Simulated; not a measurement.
## Relaxing chromium (beta-Sn type)

Theory: DFT, r2SCAN, plane waves (500 eV) with PAW, scalar-relativistic. The PAW files were generated under PBE, with cores re-solved for the functional.

k-point mesh 14×14×10, Fermi-Dirac smearing 0.1 eV, no spin polarisation. Cell and atoms relax.

Starting structure:

```
Cr
1.0
    -2.25922    2.25922    1.23354
     2.25922   -2.25922    1.23354
     2.25922    2.25922   -1.23354
Cr
2
Cartesian
  0.0000 0.0000 0.0000
  0.0000 2.2592 0.6168
```

The pressure at the start is -8.5 GPa. By how much does the volume change?

From 12.59 to 11.52 Å³ per atom, -8.5 %. The final cell has a = 2.367 Å, b = 4.897 Å, c = 7.954 Å.

The cell has left the beta-Sn structure type; it ends in Fddd.

How much energy does the relaxation gain?

566.8 meV per atom.

Path of the relaxation (the plane waves are chosen anew near the end, which can shift the energy a little):

```tsv
step	E − E(final) (meV/atom)	V (Å³/atom)	P (GPa)	max force (eV/Å)
0	566.82	12.592	-8.49	0.003
1	553.26	12.198	-2.22	0.002
2	552.30	12.065	0.15	0.001
3	552.21	12.070	0.06	0.001
4	543.24	12.031	0.65	0.001
5	450.40	11.901	1.68	0.001
6	285.65	11.751	1.70	0.000
7	120.63	11.556	2.58	0.004
8	27.63	11.377	4.35	0.001
9	4.72	11.564	-1.33	0.003
10	4.35	11.507	-0.01	0.000
11	4.34	11.506	-0.01	0.000
12	0.23	11.506	0.48	0.000
13	0.01	11.526	-0.01	0.000
14	0.01	11.525	0.00	0.000
15	0.00	11.525	0.00	0.000
```

The k-point mesh keeps fewer symmetry operations than the starting structure has, so the cell can leave it.

Spin polarisation is off here; a magnetic state may lie lower.

The r2SCAN relaxation behind this (2 atoms in its input) needed 8.6 min (wall time) on one thread of Intel Xeon Platinum 8259CL (Skylake/Cascade Lake). Launch command: `dft run input.yaml --threads 1 --pin off --max-ram 3584MiB --backend cpu --events-out ev --progress --plain --runs-dir out`. The host was shared with other jobs. The program was a development build.
